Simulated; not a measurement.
All numbers below come from DFT PBE, scalar-relativistic, plane waves, PAW. Cutoff 420 eV, Γ-centred meshes of about 0.25 Å⁻¹ or finer for metals and 0.3 Å⁻¹ for insulators (2π included), Gaussian smearing. No spin polarisation.

Relaxed structures of Cd3Se2, with energies over the first row. Coordination counts Se atoms around Cd (those within 1.25 times the shortest such distance or 1.15 times the sum of covalent radii, 1.27 where that leaves under three; the shortest distance is added where it exceeds 1.18 times the sum of covalent radii; a slash parts the counts of unlike sites).

```
#      form                     sites  V (Å³/atom)       coordination  ΔE (meV/atom)
1  P6_3/mmc          Cd 4f, 2a; Se 4f         26.6             Cd 3/6              0
2     P-3m1          Cd 2c, 1a; Se 2d         26.9             Cd 3/6             31
3      P3m1  Cd 1b, 1a, 1c; Se 1a, 1b         29.8           Cd 1/3/4             44
4     P-3m1          Cd 2d, 1a; Se 2d         34.2  Cd 4/6 from 4.1 Å             88
5  P6_3/mmc          Cd 4f, 2d; Se 4f         25.2             Cd 3/6            167
```

A further structure, relaxed alike:

```cif
data_structure
_symmetry_space_group_name_H-M 'P 1'
_symmetry_Int_Tables_number 1
_cell_length_a 4.0070
_cell_length_b 4.0070
_cell_length_c 15.5977
_cell_angle_alpha 90.000
_cell_angle_beta 90.000
_cell_angle_gamma 90.000
_cell_volume 250.43
loop_
_atom_site_label
_atom_site_type_symbol
_atom_site_fract_x
_atom_site_fract_y
_atom_site_fract_z
_atom_site_occupancy
Cd1 Cd 0.50000 0.00000 0.96953 1
Cd2 Cd 0.50000 0.00000 0.22596 1
Cd3 Cd 0.50000 0.00000 0.59306 1
Cd4 Cd 0.00000 0.50000 0.77404 1
Cd5 Cd 0.00000 0.50000 0.03047 1
Cd6 Cd 0.00000 0.50000 0.40694 1
Se1 Se 0.50000 0.00000 0.40618 1
Se2 Se 0.50000 0.00000 0.79139 1
Se3 Se 0.00000 0.50000 0.59382 1
Se4 Se 0.00000 0.50000 0.20861 1
```

Question: Place it among the others.

Answer: It falls between rows 1 and 2, 17 meV/atom above row 1, with space group P4/nmm (No. 129) and 25.0 Å³/atom. Counting Se atoms around Cd, this cell has Cd 1/5/6 and row 1 has Cd 3/6. Cd on its first site is surrounded by 1 Se at 2.78 Å and 4 Cd at 2.99 Å; Cd on its second site is surrounded by 5 Se at 2.81–2.85 Å; Cd on its third site is surrounded by 5 Se at 2.83–2.91 Å and 1 Se at 3.09 Å; around Se on its first site lie 6 Cd at 2.81–2.91 Å; 1 more site not described.

The k mesh leaves some 4 meV/atom of noise in the energy of each metallic cell. Weakly bound directions are ill-defined at this level, which has no dispersion term (P-3m1 at 34.2 Å³/atom), and this can change margins and order among such cells. With atoms moved at random, row 1 came back. Row 2, row 3, row 4, row 5 and the further cell had no clear such test and can be saddle points.

Wall times, where recorded: PBE cell relaxation (6 runs, 5 to 10 atoms), 75 s to 7.8 min each on one thread; PBE phonon run, 19 min on 3 threads. They ran on Arm Neoverse V1. Launch command of the longest: `dft run input.yaml --threads 3 --pin off --max-ram 7680MiB --backend cpu --events-out ev --progress --plain --runs-dir out`. Each time covers all that its run computed. The hosts were shared, so the times are rough. The program was a development build.
